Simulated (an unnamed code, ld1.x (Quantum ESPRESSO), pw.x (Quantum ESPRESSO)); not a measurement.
**zirconium (Zr): does the ultrasoft potential hold in the solid?**

ld1.x (Quantum ESPRESSO) 7.5 input, shortened:

```
&input
   title='Zr', zed=40., rel=1, dft='PBE', iswitch=3,
   config='[Kr] 4d2 5s2 5p0'
 /
 &inputp
   pseudotype=3, tm=.true., lloc=-1, rcloc=2.65,
   nlcc=.true.,
   which_augfun='PSQ', rmatch_augfun=1.80
 /
6
4S  1  0   2.00   0.00  1.90  2.20  0.0
5S  2  0   2.00   0.00  1.90  2.20  0.0
4P  2  1   6.00   0.00  2.15  2.65  0.0
5P  3  1   0.00   0.00  2.15  2.65  0.0
4D  3  2   2.00   0.00  1.85  2.05  0.0
4D  3  2   0.00   1.20  1.85  2.05  0.0
 &test
   configts(1)='4s2 4p6 4d2 5s2 5p0'
 /
```

Crystal test: bcc Zr in pw.x 7.5, no spin, 13³ k-points, Fermi–Dirac smearing 0.01 Ry, cutoffs 40/320 Ry. The reference is all-electron LAPW (unnamed code) with the same functional, mesh and smearing; V0 and B0 come from Birch–Murnaghan fits to the pressures at five volumes. Errors are pseudo minus all-electron; Δ is the rms difference of the E(V) curves that follow from these fits, minima aligned, over ±6 % about the mean V0. Mesh and smearing are coarse, so the numbers serve the comparison and aren't converged zero-temperature values; the lattice is a test structure that the element need not adopt.

```tsv
V (Å³/atom)	P all-electron (GPa)	P pseudo (GPa)
21.920	4.41	11.39
22.497	1.91	8.35
23.074	-0.34	6.25
23.651	-2.37	3.52
24.228	-4.19	1.97
```

All-electron: a0 = 3.582 Å (V0 = 22.98 Å³/atom), B0 = 86.4 GPa.

Pseudopotential: mean pressure error (GPa): +6.41. The pressure does not cross zero within the volumes sampled, so no fit is given. This is a poor potential for the solid. Atomic configuration tests: test run stopped at test 6 of 7 (negative rho), 2 before it not solved.

Q: At the middle volume, how do free energy and pressure move when the wave cutoff is lowered (ecutrho held at 320 Ry)?

A:

```tsv
cutoff (Ry)	shift of F (meV/atom)	shift of P (GPa)
18	+315.7	-10.93
24	+29.6	-0.49
32	+8.2	-0.06
```

The run at the middle volume (84 k-points, 10 iterations) took about 14 s on one core of a shared host (Neoverse-V1, 32 threads, 247 GiB, load 39).
